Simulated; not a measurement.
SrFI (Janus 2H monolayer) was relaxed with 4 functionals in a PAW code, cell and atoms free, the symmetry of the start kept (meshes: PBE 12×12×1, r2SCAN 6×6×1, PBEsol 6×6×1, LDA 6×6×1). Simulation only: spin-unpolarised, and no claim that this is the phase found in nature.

The PBEsol result:
```
Sr F I
1.0
     4.03322    0.00000    0.00000
    -2.01661    3.49287    0.00000
     0.00000    0.00000   31.00904
Sr F I
1 1 1
Direct
  0.33333 0.66667 0.30329
  0.66667 0.33333 0.33527
  0.66667 0.33333 0.23216
```
Two periodic directions, a and b.

The sheet's in-plane cell has a = 4.033 Å, b = 4.033 Å (γ = 120.0°), and its outermost atoms lie 3.20 Å apart along the normal. Sr has 3 F at 2.53 Å and 3 I at 3.21 Å; F has 3 Sr at 2.53 Å and 1 I at 3.20 Å; I has 1 F at 3.20 Å and 3 Sr at 3.21 Å.

(1) How does the cell change with PBE?

(2) How does the cell change with LDA?

(3) Held at the r2SCAN cell, what mean stress do LDA and PBE find, and does its sign point to their own minimum?

Results:

(1) a = 4.108 Å; the area differs by +3.8 % from PBEsol's. Around Sr lie 3 F at 2.58 Å and 3 I at 3.25 Å; around F lie 3 Sr at 2.58 Å and 1 I at 3.24 Å; around I lie 1 F at 3.24 Å and 3 Sr at 3.25 Å.

(2) a = 3.965 Å; the area differs by -3.3 % from PBEsol's. Sr has 3 F at 2.48 Å and 3 I at 3.17 Å; F has 3 Sr at 2.48 Å and 1 I at 3.16 Å; I has 1 F at 3.16 Å and 3 Sr at 3.17 Å.

(3) Yes. LDA -1.81 N/m, and its relaxed area is -6.0 % from r2SCAN's; PBE +0.29 N/m, and its relaxed area is +0.9 % from r2SCAN's. Compression counts positive, so a positive stress asks for a larger cell.

Wall times with 3 atoms in the input: LDA single point, 7.2 s; PBE band structure, 11 s; PBEsol relaxation, 13 s; LDA relaxation, 17 s; r2SCAN relaxation, 33 s; PBE relaxation, 57 s. They ran on 4 threads of Arm Neoverse V2. Launch command: `dft run input.yaml --threads 4 --pin off --max-ram 5529MiB --backend cpu --events-out ev --progress --plain --runs-dir out`. This isn't a like-for-like benchmark. The hosts were shared with other jobs. The program was a development build.
